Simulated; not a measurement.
Level of theory: DFT PBE, scalar-relativistic, plane waves, PAW. Settings: cutoff 420 eV, Γ-centred meshes spaced at most about 0.3 Å⁻¹ (2π included), Gaussian smearing. No spin polarisation.

Each guess is relaxed in cell and atoms at zero pressure, on a coarse mesh first where it starts far from rest and then on a converged one. The steps can't lower the symmetry of the start, but it can rise. Energies are static (0 K, no zero-point motion).

Two unrelaxed guesses for AlGa₂P₃:

A.

```cif
data_structure
_symmetry_space_group_name_H-M 'I-4m2'
_symmetry_Int_Tables_number 119
_cell_length_a 3.7606
_cell_length_b 3.7606
_cell_length_c 15.9549
_cell_angle_alpha 90.000
_cell_angle_beta 90.000
_cell_angle_gamma 90.000
_cell_volume 225.64
loop_
_atom_site_label
_atom_site_type_symbol
_atom_site_symmetry_multiplicity
_atom_site_Wyckoff_symbol
_atom_site_fract_x
_atom_site_fract_y
_atom_site_fract_z
_atom_site_occupancy
Al1 Al 2 b 0.50000 0.50000 0.00000 1
Ga1 Ga 4 e 0.50000 0.50000 0.33333 1
P1 P 4 f 0.50000 0.00000 0.41667 1
P2 P 2 c 0.00000 0.50000 0.25000 1
```

B.

```cif
data_structure
_symmetry_space_group_name_H-M 'I-4m2'
_symmetry_Int_Tables_number 119
_cell_length_a 3.7606
_cell_length_b 3.7606
_cell_length_c 15.9549
_cell_angle_alpha 90.000
_cell_angle_beta 90.000
_cell_angle_gamma 90.000
_cell_volume 225.64
loop_
_atom_site_label
_atom_site_type_symbol
_atom_site_symmetry_multiplicity
_atom_site_Wyckoff_symbol
_atom_site_fract_x
_atom_site_fract_y
_atom_site_fract_z
_atom_site_occupancy
Al1 Al 2 a 0.00000 0.00000 0.00000 1
Ga1 Ga 4 e 0.50000 0.50000 0.16667 1
P1 P 2 d 0.50000 0.00000 0.25000 1
P2 P 4 f 0.00000 0.50000 0.41667 1
```

Question: Where do they end, and which end is lower?

Answer: Both fall into one structure. A: I-4m2 at 18.8 Å³/atom → I-4m2 at 20.9 Å³/atom; B: I-4m2 at 18.8 Å³/atom → I-4m2 at 20.9 Å³/atom. Conventional cell: a = 3.895 Å, c = 16.515 Å. Al is surrounded by 4 P at 2.38 Å; Ga is surrounded by 4 P at 2.38–2.39 Å; around P on a site of symmetry 2mm lie 2 Al at 2.38 Å and 2 Ga at 2.39 Å; P on a site of symmetry -4m2 is surrounded by 4 Ga at 2.38 Å.

```
CELL_PARAMETERS angstrom
-1.94733 1.94733 8.25766
1.94733 -1.94733 8.25766
1.94733 1.94733 -8.25766
ATOMIC_POSITIONS crystal
Al 0.50000 0.50000 0.00000
Ga 0.83332 0.83332 0.00000
Ga 0.16667 0.16667 0.00000
P 0.41704 0.91704 0.50000
P 0.08296 0.58296 0.50000
P 0.75000 0.25000 0.50000
```

Cells without such a test can be saddle points. Shaken at random and relaxed again, the end of A came back. This end isn't the lowest form computed: that has Al and Ga ordered on zinc blende sites, space group P3m1 (No. 156) and lies 1 meV/atom below it. Some types were kept out of the candidates beforehand, so the set may lack a known form.
